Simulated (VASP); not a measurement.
# Cd: stacking-fault energies

Cd, P6_3/mmc (no. 194), 10 atoms in the cell. PBE, tilted supercell; PAW potentials Cd (PBE set).

Layers: 10; Slip plane: (0001); Slip vector: 1/3<10-10>.

## Input

INCAR.step1:
```
  PREC = Accurate
  ENCUT = 420
  EDIFF = 1E-7
  ISMEAR = 1
  SIGMA = 0.15
  ALGO = Normal
  LREAL = False
  LASPH = True
  NELM = 100
  LWAVE = False
  LCHARG = False
  IBRION = 2
  NSW = 30
  ISIF = 3
  EDIFFG = -0.005
  KPAR = 4
```

INCAR.step2:
```
  PREC = Accurate
  ENCUT = 440
  EDIFF = 1E-6
  ISMEAR = 1
  SIGMA = 0.05
  ALGO = Normal
  LREAL = False
  LASPH = True
  NELM = 100
  LWAVE = False
  LCHARG = False
  KPAR = 4
  NCORE = 2
```

INCAR.step3, as INCAR.step2 but for:
```
+ IBRION = 2
+ NSW = 20
+ EDIFFG = -0.02
```

KPOINTS.step1:
```
k-points
0
Gamma
  13 13 6
```

KPOINTS.step2:
```
Automatic mesh
0
Gamma
  16 16 2
  0 0 0
```

POSCAR.step1:
```
Cd
1.0
    2.9788700000      0.0000000000      0.0000000000
   -1.4894350000      2.5797770900      0.0000000000
    0.0000000000      0.0000000000      5.6176500000
Cd
2
Direct
    0.6666666700      0.3333333300      0.7500000000
    0.3333333300      0.6666666700      0.2500000000
```

POSCAR.step2:
```
Cd
1.0
    3.0333292357      0.0000000000      0.0000000000
   -1.5166646179      2.6269401714      0.0000000000
    0.0000000000      0.0000000000     28.1717563539
Cd
10
Direct
    0.3333333300      0.6666666700      0.0500000000
    0.6666666700      0.3333333300      0.1500000000
    0.3333333300      0.6666666700      0.2500000000
    0.6666666700      0.3333333300      0.3500000000
    0.3333333300      0.6666666700      0.4500000000
    0.6666666700      0.3333333300      0.5500000000
    0.3333333300      0.6666666700      0.6500000000
    0.6666666700      0.3333333300      0.7500000000
    0.3333333300      0.6666666700      0.8500000000
    0.6666666700      0.3333333300      0.9500000000
```

POSCAR.step3:
```
Cd
1.0
    3.0333292357      0.0000000000      0.0000000000
   -1.5166646179      2.6269401714      0.0000000000
    0.0000000000     -0.4378233619     28.1717563539
Cd
10
Selective dynamics
Direct
    0.3374999970      0.6750000030      0.0500000000  F F T
    0.6791666700      0.3583333300      0.1500000000  F F T
    0.3541666630      0.7083333370      0.2500000000  F F T
    0.6958333370      0.3916666630      0.3500000000  F F T
    0.3708333300      0.7416666700      0.4500000000  F F T
    0.7125000030      0.4249999970      0.5500000000  F F T
    0.3874999970      0.7750000030      0.6500000000  F F T
    0.7291666700      0.4583333300      0.7500000000  F F T
    0.4041666630      0.8083333370      0.8500000000  F F T
    0.7458333370      0.4916666630      0.9500000000  F F T
```

POSCAR.step4:
```
Cd
1.0
    3.0333292357      0.0000000000      0.0000000000
   -1.5166646179      2.6269401714      0.0000000000
    0.0000000000     -0.8756467238     28.1717563539
Cd
10
Selective dynamics
Direct
    0.3416666630      0.6833333370      0.0500000000  F F T
    0.6916666700      0.3833333300      0.1500000000  F F T
    0.3749999970      0.7500000030      0.2500000000  F F T
    0.7250000030      0.4499999970      0.3500000000  F F T
    0.4083333300      0.8166666700      0.4500000000  F F T
    0.7583333370      0.5166666630      0.5500000000  F F T
    0.4416666630      0.8833333370      0.6500000000  F F T
    0.7916666700      0.5833333300      0.7500000000  F F T
    0.4749999970      0.9500000030      0.8500000000  F F T
    0.8250000030      0.6499999970      0.9500000000  F F T
```

POSCAR.step5:
```
Cd
1.0
    3.0333292357      0.0000000000      0.0000000000
   -1.5166646179      2.6269401714      0.0000000000
    0.0000000000     -1.3134700857     28.1717563539
Cd
10
Selective dynamics
Direct
    0.3458333300      0.6916666700      0.0500000000  F F T
    0.7041666700      0.4083333300      0.1500000000  F F T
    0.3958333300      0.7916666700      0.2500000000  F F T
    0.7541666700      0.5083333300      0.3500000000  F F T
    0.4458333300      0.8916666700      0.4500000000  F F T
    0.8041666700      0.6083333300      0.5500000000  F F T
    0.4958333300      0.9916666700      0.6500000000  F F T
    0.8541666700      0.7083333300      0.7500000000  F F T
    0.5458333300      0.0916666700      0.8500000000  F F T
    0.9041666700      0.8083333300      0.9500000000  F F T
```

POSCAR.step6:
```
Cd
1.0
    3.0333292357      0.0000000000      0.0000000000
   -1.5166646179      2.6269401714      0.0000000000
    0.0000000000     -1.7512934476     28.1717563539
Cd
10
Selective dynamics
Direct
    0.3499999970      0.7000000030      0.0500000000  F F T
    0.7166666700      0.4333333300      0.1500000000  F F T
    0.4166666630      0.8333333370      0.2500000000  F F T
    0.7833333370      0.5666666630      0.3500000000  F F T
    0.4833333300      0.9666666700      0.4500000000  F F T
    0.8500000030      0.6999999970      0.5500000000  F F T
    0.5499999970      0.1000000030      0.6500000000  F F T
    0.9166666700      0.8333333300      0.7500000000  F F T
    0.6166666630      0.2333333370      0.8500000000  F F T
    0.9833333370      0.9666666630      0.9500000000  F F T
```

Commands (each step's output is kept before the next begins):
```
cat potpaw_PBE.64/Cd/POTCAR > POTCAR
cp INCAR.step1 INCAR
cp KPOINTS.step1 KPOINTS
cp POSCAR.step1 POSCAR
mpirun -np 8 vasp_std > vasp.out
rm WAVECAR CHG
cp INCAR.step2 INCAR
cp KPOINTS.step2 KPOINTS
cp POSCAR.step2 POSCAR
mpirun -np 8 vasp_std > vasp.out
rm WAVECAR CHG
cp INCAR.step3 INCAR
cp POSCAR.step3 POSCAR
mpirun -np 8 vasp_std > vasp.out
rm WAVECAR CHG
cp POSCAR.step4 POSCAR
mpirun -np 8 vasp_std > vasp.out
rm WAVECAR CHG
cp POSCAR.step5 POSCAR
mpirun -np 8 vasp_std > vasp.out
rm WAVECAR CHG
cp POSCAR.step6 POSCAR
mpirun -np 8 vasp_std > vasp.out
```

## Result

- Stable fault (mJ/m²): 59
- Highest of the places run (mJ/m²): 65
- Fault area a cell (Å²): 7.968

Energy along the slip:

| Share of the slip vector | mJ/m² |
|---|---|
| 0.00 | 0 |
| 0.25 | 25 |
| 0.50 | 57 |
| 0.75 | 65 |
| 1.00 | 59 |

Limits: the atoms relax along the third lattice vector alone, which leans a little with the slip; the slip tilts the cell and so moves its k mesh: in metals the stable fault's energy is sure to about 30 mJ/m² alone, so a small one isn't resolved.

VASP 6.6.1 took 2544 s on 8 cores (AMD EPYC 7R43 (Zen 3)), a shared host.
